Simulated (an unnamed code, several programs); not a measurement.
LaN in the zincblende structure, relaxed with PBE in the unnamed code (plane waves, PAW): the symmetry is F-43m (No. 216, cubic); conventional cell a = 5.613 Å, 22.10 Å³ an atom. La has 4 N at 2.43 Å; N has 4 La at 2.43 Å. The cell was then scaled with its shape and fractional coordinates held. The cell comes from a prototype generator: it can be a known phase or a hypothetical one. Spin polarisation is off.

| V (Å³/atom) | E (meV/atom) |
| --- | --- |
| 20.778 | 23.55 |
| 21.441 | 5.59 |
| 22.104 | 0.00 |
| 23.431 | 19.51 |

Q: Pass a cubic E = c₀ + c₁u + c₂u² + c₃u³, with u = V − 21.938 Å³, through these points.

A: c₀ = 0.33, c₁ = -4.052, c₂ = 12.696, c₃ = -0.9218 (meV and Å³).

Q: Where is the minimum, and what bulk modulus follows?

A: dE/du = 0 at u = +0.162, so V₀ = 22.10 Å³. B = V₀ d²E/dV² = 22.10 × (2c₂ + 6c₃u) = 22.10 × 24.494 = 541 meV/Å³, and 1 meV/Å³ is 0.16022 GPa: 87 GPa. A third-order Birch-Murnaghan fit to all five points gives 22.10 Å³ and 86 GPa.

Q: Predict the energy and the pressure at the withheld volume, 22.767 Å³.

A: With u = +0.829: E ≈ 5.17 meV and P = −dE/dV ≈ -2.42 GPa. The run gives 5.07 meV and, from its stress, -2.41 GPa.

Time and hardware: 5 of the runs behind this (PBE single point; inputs of 2 atoms) took 1 s of wall time each, on 2 threads of Arm Neoverse N1. Launch command: `dft run input.yaml --threads 2 --pin off --max-ram 2764MiB --backend cpu --events-out ev --progress --plain --runs-dir out`. The hosts were shared, and the unnamed code was a development build.
